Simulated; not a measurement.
Polymorphs of CuAu₃Se₃

Method: DFT PBE, scalar-relativistic, plane waves, PAW. All cells share a 420 eV cutoff and Γ-centred k meshes spaced at most about 0.3 Å⁻¹ (about 0.25 or finer for metals, 2π included). No spin polarisation.

Formation energies are uncorrected and refer to the elements' standard structures at the same level.

Temperature and zero-point effects are left out. Only the structures computed here compete, so a lower one can exist. For metals, differences of a few meV/atom aren't resolved. Spin–orbit coupling, which can matter for Au, is left out. No Hubbard U is applied to the 3d shell of Cu. The reference form of Se is held partly by dispersion forces, which this level lacks.

Invented guesses were relaxed alike, and ends that match in structure were merged. ΔE counts from the first row. Coordination counts Se atoms around Au and Cu (those within 1.25 times the shortest such distance or 1.15 times the sum of covalent radii; a plus sign parts nearer from farther groups; the shortest distance is added where it is long for a bond). The ends were matched against large subsets of the Crystallography Open Database and the Materials Project, so a missing match doesn't prove that a structure is unreported.

```csv
#,reached from,type and space group,atoms,Å³/atom,coordination,ΔE (meV/atom),gap on mesh (eV),in databases
1,random cell,R-3m (No. 166),7,23.3,"Cu 2, Au 2+2",0,0.00,no match
2,Ca3AsBr3 type (Pm-3m),Pm-3m (No. 221),7,21.3,"Cu 6, Au 4",10,0.00,no match
3,Ca3PCl3 type (Pm-3m),Pm-3m (No. 221),7,21.3,"Cu 12 from 3.8 Å, Au 4",178,0.00,no match
```

The lowest: Space group R-3m (No. 166), trigonal, a = 7.067 Å, c = 11.335 Å. Cu has 2 Se at 2.32 Å; around Se on a site of symmetry -3m lie 6 Au at 2.78 Å and 2 Se at 3.35 Å; Se on a site of symmetry 3m has 1 Cu at 2.32 Å, 3 Au at 2.51 Å and 1 Se at 3.35 Å; Au is surrounded by 2 Se at 2.51 Å and 2 Se at 2.78 Å. Its energy over the elements is +0.07 eV/atom. A positive value: parting into the elements would lower its energy. An observed structure of this formula, if there is one, may be missing.

```xyz
7
Lattice="3.5333 2.0399 3.7784 -3.5333 2.0399 3.7784 0.0000 -4.0798 3.7784" Properties=species:S:1:pos:R:3 pbc="T T T"
Cu    0.0000    0.0000    0.0000
Se    0.0000    0.0000    5.6676
Se    0.0000    0.0000    9.0189
Se    0.0000    0.0000    2.3163
Au    0.0000    2.0399    3.7784
Au   -1.7666   -1.0200    3.7784
Au    1.7666   -1.0200    3.7784
```

The second: Space group Pm-3m (No. 221), cubic, a = 5.303 Å. Cu has 6 Se at 2.65 Å; Se has 2 Cu at 2.65 Å and 4 Au at 2.65 Å; around Au lie 4 Se at 2.65 Å. Counting Se atoms around Au and Cu, the first has Cu 2, Au 2+2 and the second has Cu 6, Au 4. Cells relaxed within their symmetry can be saddle points.

```yaml
crystal:
  lattice:
    - [5.30334, 0.00000, 0.00000]
    - [0.00000, 5.30334, 0.00000]
    - [0.00000, 0.00000, 5.30334]
  atoms:
    - { symbol: Cu, position: [0.00000, 0.00000, 0.00000] }
    - { symbol: Se, position: [0.50000, 0.00000, 0.00000] }
    - { symbol: Se, position: [0.00000, 0.50000, 0.00000] }
    - { symbol: Se, position: [0.00000, 0.00000, 0.50000] }
    - { symbol: Au, position: [0.00000, 0.50000, 0.50000] }
    - { symbol: Au, position: [0.50000, 0.00000, 0.50000] }
    - { symbol: Au, position: [0.50000, 0.50000, 0.00000] }
```

Some types were kept out of the candidates beforehand, so the set may lack a known form.
